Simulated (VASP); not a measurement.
## Input and output of a VASP PBEsol single-point calculation on CaS (rocksalt)

INCAR

```
IBRION = -1
GGA = PS
LREAL = .FALSE.
ISIF = 2
ENCUT = 520
LWAVE = .FALSE.
NBANDS = 15
ISMEAR = 0
LASPH = .TRUE.
NSW = 0
LCHARG = .FALSE.
EDIFF = 1E-7
PREC = Accurate
SIGMA = 0.01
NELM = 120
```

KPOINTS

```
KPOINTS created by Atomic Simulation Environment
0
Gamma
8 8 8
0 0 0
```

KPOINTS_OPT

```
special points
6
Reciprocal
0.0000000000 0.0000000000 0.0000000000 1
0.5000000000 0.0000000000 0.5000000000 1
0.5000000000 0.2500000000 0.7500000000 1
0.3750000000 0.3750000000 0.7500000000 1
0.5000000000 0.5000000000 0.5000000000 1
0.6250000000 0.2500000000 0.6250000000 1
```

POSCAR

```
Ca S
 1.0000000000000000
     0.0000000000000000    2.8479451032394798    2.8479451032394798
     2.8479451032394798    0.0000000000000000    2.8479451032394798
     2.8479451032394798    2.8479451032394798    0.0000000000000000
 Ca  S
   1   1
Cartesian
  0.0000000000000000 -0.0000000000000000 -0.0000000000000000
  2.8479451032394798  2.8479451032394798  2.8479451032394798
```

VASP ran with the recommended PBE PAW datasets (16 valence electrons in the cell).

Command

```
mpirun -np 1 vasp_std
```

OSZICAR

```
N       E                     dE             d eps       ncg     rms          rms(c)
DAV:   1     0.105962112590E+03    0.10596E+03   -0.76449E+03   870   0.100E+03
DAV:   2    -0.641084514907E+01   -0.11237E+03   -0.10662E+03  1073   0.250E+02
DAV:   3    -0.109174635389E+02   -0.45066E+01   -0.44672E+01  1238   0.480E+01
DAV:   4    -0.111389098758E+02   -0.22145E+00   -0.22131E+00  1212   0.899E+00
DAV:   5    -0.111404519060E+02   -0.15420E-02   -0.15420E-02  1223   0.857E-01    0.486E+00
DAV:   6    -0.109211130742E+02    0.21934E+00   -0.32048E-01  1038   0.311E+00    0.309E+00
DAV:   7    -0.109078357788E+02    0.13277E-01   -0.86077E-02  1151   0.192E+00    0.147E+00
DAV:   8    -0.109095375727E+02   -0.17018E-02   -0.13646E-02   975   0.986E-01    0.231E-01
DAV:   9    -0.109092911604E+02    0.24641E-03   -0.84383E-04  1108   0.266E-01    0.721E-02
DAV:  10    -0.109094243957E+02   -0.13324E-03   -0.16613E-04  1147   0.892E-02    0.161E-02
DAV:  11    -0.109094342879E+02   -0.98922E-05   -0.22838E-05  1059   0.457E-02    0.131E-02
DAV:  12    -0.109094341136E+02    0.17425E-06   -0.16471E-06  1149   0.860E-03    0.354E-03
DAV:  13    -0.109094340625E+02    0.51114E-07   -0.22228E-07  1073   0.349E-03
   1 F= -.10909434E+02 E0= -.10909434E+02  d E =-.582355E-16
       N       E                     dE             ncg
DAV:   1    -0.619957113183E+02   -0.35264E+04      180
DAV:   2    -0.728442577966E+03   -0.66645E+03      222
DAV:   3    -0.753569650453E+03   -0.25127E+02      229
DAV:   4    -0.754977927292E+03   -0.14083E+01      264
DAV:   5    -0.754984952019E+03   -0.70247E-02      222
DAV:   6    -0.754985092557E+03   -0.14054E-03      284
DAV:   7    -0.754985093390E+03   -0.83290E-06      251
DAV:   8    -0.754985093408E+03   -0.18542E-07      197
```

From OUTCAR

```
k-points           NKPTS =     29   k-points in BZ     NKDIM =     29   number of bands    NBANDS=     15

   NELECT =      16.0000    total number of electrons

   dimension x,y,z NGX =    30 NGY =   30 NGZ =   30
   dimension x,y,z NGXF=    60 NGYF=   60 NGZF=   60

  energy-cutoff  :      520.00
  volume of cell :       46.20
      direct lattice vectors                 reciprocal lattice vectors
     0.000000000  2.847945103  2.847945103    -0.175565182  0.175565182  0.175565182
     2.847945103  0.000000000  2.847945103     0.175565182 -0.175565182  0.175565182
     2.847945103  2.847945103  0.000000000     0.175565182  0.175565182 -0.175565182

 k-points in reciprocal lattice and weights: KPOINTS created by Atomic Simulation Env
   0.00000000  0.00000000  0.00000000       0.002
   0.12500000  0.00000000  0.00000000       0.016
   0.25000000  0.00000000  0.00000000       0.016
   0.37500000  0.00000000  0.00000000       0.016
   0.50000000  0.00000000  0.00000000       0.008
   0.12500000  0.12500000  0.00000000       0.012
   0.25000000  0.12500000  0.00000000       0.047
   0.37500000  0.12500000  0.00000000       0.047
   ...

 E-fermi :   2.6974

 k-point     1 :       0.0000    0.0000    0.0000
  band No.  band energies     occupation
      1     -36.3512      2.00000
      2     -17.4130      2.00000
      3     -17.4130      2.00000
      4     -17.4130      2.00000
      5      -8.6829      2.00000
      6       2.6453      2.00000
      7       2.6453      2.00000
      8       2.6453      2.00000
      9       6.6114      0.00000
     10       6.7326      0.00000
     11       6.7326      0.00000
     12       6.7326      0.00000
     13       7.3606      0.00000
     14       7.3606      0.00000
     15      13.2814      0.00000

 k-point     2 :       0.1250    0.0000    0.0000
  band No.  band energies     occupation
      1     -36.3495      2.00000
      2     -17.4393      2.00000
      3     -17.4150      2.00000
      4     -17.4150      2.00000
      5      -8.5728      2.00000
      6       1.9626      2.00000
      7       2.4150      2.00000
      8       2.4150      2.00000
      9       6.7009      0.00000
     10       6.9652      0.00000
     11       6.9652      0.00000
     12       7.4211      0.00000
     13       7.7734      0.00000
     14       7.7734      0.00000
     15      13.4833      0.00000

 k-point     3 :       0.2500    0.0000    0.0000
  band No.  band energies     occupation
      1     -36.3453      2.00000
      2     -17.5013      2.00000
      3     -17.4199      2.00000
      4     -17.4199      2.00000
      5      -8.2931      2.00000
      6       0.7758      2.00000
      7       1.9637      2.00000
      8       1.9637      2.00000
      9       6.8160      0.00000
     10       7.5539      0.00000
     11       7.5539      0.00000
     12       8.7800      0.00000
     13       8.7990      0.00000
     14       8.7990      0.00000
     15      12.9298      0.00000

 k-point     4 :       0.3750    0.0000    0.0000
  band No.  band energies     occupation
      1     -36.3411      2.00000
      2     -17.5618      2.00000
      3     -17.4247      2.00000
      4     -17.4247      2.00000
      5      -7.9884      2.00000
      6      -0.1593      2.00000
      7       1.6014      2.00000
      8       1.6014      2.00000
      9       7.2333      0.00000
     10       8.3386      0.00000
     11       8.3386      0.00000
     12       9.1458      0.00000
     13       9.9736      0.00000
     14       9.9736      0.00000
     15      12.4515      0.00000

 k-point     5 :       0.5000    0.0000    0.0000
  band No.  band energies     occupation
      1     -36.3394      2.00000
      2     -17.5863      2.00000
      3     -17.4267      2.00000
      4     -17.4267      2.00000
      5      -7.8527      2.00000
      6      -0.5124      2.00000
      7       1.4686      2.00000
      8       1.4686      2.00000
      9       7.6994      0.00000
     10       8.6600      0.00000
     11       8.8098      0.00000
     12       8.8098      0.00000
     13      10.8012      0.00000
     14      10.8012      0.00000
     15      11.3928      0.00000

 k-point     6 :       0.1250    0.1250    0.0000
  band No.  band energies     occupation
      1     -36.3489      2.00000
      2     -17.4378      2.00000
      3     -17.4204      2.00000
      4     -17.4204      2.00000
      5      -8.5437      2.00000
      6       1.7252      2.00000
      7       2.4394      2.00000
      8       2.4394      2.00000
      9       6.3591      0.00000
     10       7.0956      0.00000
     11       7.3056      0.00000
     12       7.3056      0.00000
     13       7.4741      0.00000
     14       8.5548      0.00000
     15      13.6790      0.00000

 k-point     7 :       0.2500    0.1250    0.0000
  band No.  band energies     occupation
      1     -36.3456      2.00000
      2     -17.4823      2.00000
      3     -17.4276      2.00000
      4     -17.4243      2.00000
      5      -8.3405      2.00000
      6       0.9370      2.00000
      7       2.0292      2.00000
      8       2.1351      2.00000
      9       6.3116      0.00000
     10       7.5455      0.00000
     11       7.7455      0.00000
     12       8.1063      0.00000
     13       8.1397      0.00000
     14       9.7653      0.00000
     15      13.2269      0.00000

 k-point     8 :       0.3750    0.1250    0.0000
  band No.  band energies     occupation
      1     -36.3414      2.00000
      2     -17.5389      2.00000
      3     -17.4324      2.00000
      4     -17.4314      2.00000
      5      -8.0661      2.00000
      6       0.1476      2.00000
      7       1.5520      2.00000
      8       1.7578      2.00000
      9       6.6891      0.00000
     10       8.2897      0.00000
     11       8.4630      0.00000
     12       8.9886      0.00000
     13       9.0568      0.00000
     14      10.4545      0.00000
     15      12.0752      0.00000

 k-point     9 :       0.5000    0.1250    0.0000
  band No.  band energies     occupation
      1     -36.3388      2.00000
      2     -17.5725      2.00000
      3     -17.4395      2.00000
      4     -17.4321      2.00000
      5      -7.8820      2.00000
      6      -0.3106      2.00000
      7       1.3280      2.00000
      8       1.5163      2.00000
      9       7.3895      0.00000
     10       8.6142      0.00000
     11       8.8850      0.00000
     12       9.0311      0.00000
     13      10.0030      0.00000
     14      10.6897      0.00000
     15      11.4221      0.00000

 k-point    10 :      -0.3750    0.1250    0.0000
  band No.  band energies     occupation
      1     -36.3394      2.00000
      2     -17.5652      2.00000
      3     -17.4435      2.00000
      4     -17.4268      2.00000
      5      -7.9164      2.00000
      6      -0.2240      2.00000
      7       1.3994      2.00000
      8       1.5000      2.00000
      9       7.5070      0.00000
     10       8.3864      0.00000
     11       8.6250      0.00000
     12       9.1661      0.00000
     13       9.5590      0.00000
     14      10.7917      0.00000
     15      12.1242      0.00000

 k-point    11 :      -0.2500    0.1250    0.0000
  band No.  band energies     occupation
      1     -36.3428      2.00000
      2     -17.5219      2.00000
      3     -17.4399      2.00000
      4     -17.4196      2.00000
      5      -8.1444      2.00000
      6       0.3796      2.00000
      7       1.7149      2.00000
      8       1.7319      2.00000
      9       7.0627      0.00000
     10       7.6425      0.00000
     11       8.2403      0.00000
     12       8.3936      0.00000
     13       9.4321      0.00000
     14       9.9189      0.00000
     15      12.7760      0.00000

 k-point    12 :      -0.1250    0.1250    0.0000
  band No.  band energies     occupation
      1     -36.3469      2.00000
      2     -17.4695      2.00000
      3     -17.4283      2.00000
      4     -17.4147      2.00000
      5      -8.4136      2.00000
      6       1.2492      2.00000
      7       2.0847      2.00000
      8       2.1894      2.00000
      9       6.8703      0.00000
     10       7.1059      0.00000
     11       7.3704      0.00000
     12       7.6197      0.00000
     13       8.6943      0.00000
     14       8.6952      0.00000
     15      13.4419      0.00000

 k-point    13 :       0.2500    0.2500    0.0000
  band No.  band energies     occupation
      1     -36.3434      2.00000
      2     -17.4885      2.00000
      3     -17.4382      2.00000
      4     -17.4382      2.00000
      5      -8.2632      2.00000
      6       0.6398      2.00000
      7       2.1005      2.00000
      8       2.1005      2.00000
      9       5.6446      0.00000
     10       7.7191      0.00000
     11       7.7650      0.00000
     12       8.5026      0.00000
     13       8.5026      0.00000
     14      10.9837      0.00000
     15      12.4566      0.00000

 ...

  Total       -0.5017376     -0.5017376     -0.5017376      0.0000000      0.0000000     -0.0000000
  in kB      -17.4005259    -17.4005259    -17.4005259      0.0000000      0.0000000     -0.0000000
  external PRESSURE =     -17.4005259 kB  Pullay stress =       0.0000000 kB

 POSITION                                       TOTAL-FORCE (eV/Angst)
 -----------------------------------------------------------------------------------
      0.00000      0.00000      0.00000         0.000000      0.000000      0.000000
      2.84795      2.84795      2.84795        -0.000000     -0.000000     -0.000000
 -----------------------------------------------------------------------------------
    total drift:                               -0.000000      0.000000      0.000000

  FREE ENERGIE OF THE ION-ELECTRON SYSTEM (eV)
  ---------------------------------------------------
  free  energy   TOTEN  =       -10.9094340625 eV

  energy  without entropy=      -10.9094340625  energy(sigma->0) =      -10.90943406
```

```
gap between bands v and c : 2.23 eV
least direct gap          : 3.06 eV
pressure                  : -1.7 GPa
```

Band v is the last that the valence electrons fill when counted band by band, and c is the next.
